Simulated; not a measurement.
CdO, CdS, CdSe: one prototype (4H polytype), with O, S, Se on the same site. Each was relaxed with r2SCAN in a PAW code, and the gaps are read on those cells (d direct, i indirect). Computed values alone, no measurements; non-magnetic cells, some hypothetical.

| compound | a (Å) | c (Å) | gap, PBE (eV) | gap, r2SCAN (eV) | gap, HSE06 (eV) |
| --- | --- | --- | --- | --- | --- |
| CdO | 3.608 | 11.569 | 0 | 0.10 d (Γ) | 1.04 d (Γ) |
| CdS | 4.161 | 13.554 | 1.13 d (Γ) | 1.59 d (Γ) | 2.15 d (Γ) |

(1) Fill in the row for CdSe.

Results:

(1)
```json
{"compound": "CdSe", "a (Å)": "4.339", "c (Å)": "14.159", "gap, PBE (eV)": "0.58 d (Γ)", "gap, r2SCAN (eV)": "1.07 d (Γ)", "gap, HSE06 (eV)": "1.51 d (Γ)"}
```
Cd is surrounded by 4 Se at 2.65–2.66 Å; Cd is surrounded by 4 Se at 2.66 Å; Se is surrounded by 4 Cd at 2.66 Å; Se is surrounded by 4 Cd at 2.65–2.66 Å.

The runs are scalar-relativistic, without spin-orbit coupling.

Gaps or overlaps of about a tenth of an eV are at the limit of these meshes: between the points read a gap can be smaller or closed.

The meshes of the hybrids are coarse, so their gaps aren't converged to the digits shown.

Cost: 17 timed runs behind this (inputs of 8 atoms) needed 9.2 s to 8.6 min of wall time each (median 40 s), on 4 threads of various AMD EPYC and Intel Xeon processors. The hosts were shared with other jobs. The program was a development build.
